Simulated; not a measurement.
All numbers below come from an electronic-structure code, DFT PBE, scalar-relativistic, plane waves, PAW. Cutoff 420 eV, Γ-centred meshes of about 0.25 Å⁻¹ or finer for metals and 0.3 Å⁻¹ for insulators (2π included), Gaussian smearing. No spin polarisation.

All energies are static (0 K, no zero-point motion).

Compare these two cells of ScGa5, each relaxed at this level.

A.

```
CELL_PARAMETERS angstrom
4.57155 0.00000 0.00000
-2.28577 3.95907 0.00000
0.00000 0.00000 5.93739
ATOMIC_POSITIONS crystal
Sc 0.00000 0.00000 0.50000
Ga 0.33333 0.66667 0.76533
Ga 0.66667 0.33333 0.76533
Ga 0.66667 0.33333 0.23467
Ga 0.33333 0.66667 0.23467
Ga 0.00000 0.00000 0.00000
```

B.

```
CELL_PARAMETERS angstrom
4.06944 0.00000 0.00000
0.00000 4.06944 0.00000
0.00000 0.00000 6.78126
ATOMIC_POSITIONS crystal
Sc 0.00000 0.00000 0.00000
Ga 0.50000 0.00000 0.68935
Ga 0.50000 0.00000 0.31065
Ga 0.00000 0.50000 0.68935
Ga 0.00000 0.50000 0.31065
Ga 0.50000 0.50000 0.00000
```

Question: Which is lower in energy, and by how much?

Answer: B is lower, by 14 meV/atom. A has space group P6/mmm (No. 191), 17.9 Å³/atom and no gap on its mesh; B has space group P4/mmm (No. 123), 18.7 Å³/atom and no gap. Counting all near atoms (those within 1.25 times the shortest distance at each site; a plus sign parts nearer from farther groups; a slash parts the counts of unlike sites), A has Sc 14, Ga 11/14 and B has Sc 12, Ga 1+8/12. The lower one is the more open, so pressure narrows the difference. In A, Sc is surrounded by 14 Ga at 2.97–3.07 Å; Ga on a site of symmetry 3m has 4 Ga at 2.64–2.79 Å, 3 Ga at 2.98 Å, 3 Sc at 3.07 Å and 1 Ga at 3.15 Å; around Ga on a site of symmetry 6/mmm lie 2 Sc at 2.97 Å and 12 Ga at 2.98 Å. In B, Sc is surrounded by 12 Ga at 2.88–2.93 Å; Ga on a site of symmetry 2mm is surrounded by 1 Ga at 2.57 Å, 6 Ga at 2.88–2.93 Å and 2 Sc at 2.93 Å; Ga on a site of symmetry 4/mmm has 4 Sc at 2.88 Å and 8 Ga at 2.93 Å. Both come from trial cells of a structure search.

For metals, differences of a few meV/atom aren't resolved. Trial moments fell under 0.15 μB along the way in P6/mmm and P4/mmm; another start might hold them. Cells relaxed within their symmetry can be saddle points.

Wall times, where recorded: PBE single point (2 runs, 6 atoms), 21 to 25 s each on one thread; PBE cell relaxation (2 runs, 6 atoms), 1.7 to 1.8 min each on one thread; PBE phonon run, 7.8 min on 3 threads. They ran on Arm Neoverse V2. Launch command of the longest: `dft run input.yaml --threads 3 --pin off --max-ram 7680MiB --backend cpu --events-out ev --progress --plain --runs-dir out`. Each time covers all that its run computed. The hosts were shared, so the times are rough. The program was a development build.
